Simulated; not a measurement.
All numbers below come from DFT PBE, scalar-relativistic, plane waves, PAW. All cells share a 420 eV cutoff and Γ-centred k meshes spaced at most about 0.3 Å⁻¹ (about 0.25 or finer for metals, 2π included). No spin polarisation.

Each guess is relaxed in cell and atoms at zero pressure, on a coarse mesh first where it starts far from rest and then on a converged one. The steps can't lower the symmetry of the start, but it can rise. Energies are static (0 K, no zero-point motion).

Two unrelaxed guesses for AlB₂Sb₃:

Guess 1.

```yaml
crystal:
  lattice:
    - [6.17520, 0.00000, 0.00000]
    - [-3.08760, 5.34788, 0.00000]
    - [0.00000, 0.00000, 3.46853]
  atoms:
    - { symbol: Al, position: [0.00000, 0.00000, 0.00000] }
    - { symbol: B, position: [0.33333, 0.66667, 0.00000] }
    - { symbol: B, position: [0.66667, 0.33333, 0.00000] }
    - { symbol: Sb, position: [0.50000, 0.00000, 0.50000] }
    - { symbol: Sb, position: [0.50000, 0.50000, 0.50000] }
    - { symbol: Sb, position: [0.00000, 0.50000, 0.50000] }
```

Guess 2.

```yaml
crystal:
  lattice:
    - [5.45778, 0.00000, 0.00000]
    - [-2.72889, 4.72657, 0.00000]
    - [0.00000, 0.00000, 4.63364]
  atoms:
    - { symbol: Al, position: [0.00000, 0.00000, 0.00000] }
    - { symbol: B, position: [0.33333, 0.66667, 0.50000] }
    - { symbol: B, position: [0.66667, 0.33333, 0.50000] }
    - { symbol: Sb, position: [0.50000, 0.00000, 0.00000] }
    - { symbol: Sb, position: [0.00000, 0.50000, 0.00000] }
    - { symbol: Sb, position: [0.50000, 0.50000, 0.00000] }
```

**Question.** Which guess leads to the lower structure, and by how much?

**Answer.** Guess 2 ends lower, by 38 meV/atom. Guess 1: P6/mmm at 19.1 Å³/atom → P6/mmm at 20.5 Å³/atom; Guess 2: P6/mmm at 19.9 Å³/atom → P6/mmm at 20.4 Å³/atom. The shortest distance is 2.51 Å (B–Sb) in the end of guess 1 and 2.50 Å (B–Sb) in the end of guess 2. End of guess 1. Conventional cell: a = 6.519 Å, c = 3.335 Å. Around Al lie 2 Al at 3.34 Å, 12 Sb at 3.66 Å and 6 B at 3.76 Å; B has 6 Sb at 2.51 Å, 2 B at 3.34 Å, 3 B at 3.76 Å and 3 Al at 3.76 Å; Sb has 4 B at 2.51 Å, 6 Sb at 3.26–3.34 Å and 4 Al at 3.66 Å. End of guess 2. Conventional cell: a = 6.557 Å, c = 3.281 Å. Around Al lie 6 Sb at 3.28 Å and 2 Al at 3.28 Å; around B lie 6 Sb at 2.50 Å; Sb has 4 B at 2.50 Å, 6 Sb at 3.28 Å and 2 Al at 3.28 Å.

Ends held by symmetry can be saddle points. Neither end is the lowest form computed: that has Al and B ordered on wurtzite sites, space group Cmc2_1 (No. 36) and lies 0.67 eV/atom below the better end. Even the lowest of the cells shown lies +0.95 eV/atom against the elements. Spin–orbit coupling, which can matter for Sb, is left out. Some candidate types were left out of the draw beforehand, so a known form may be missing.
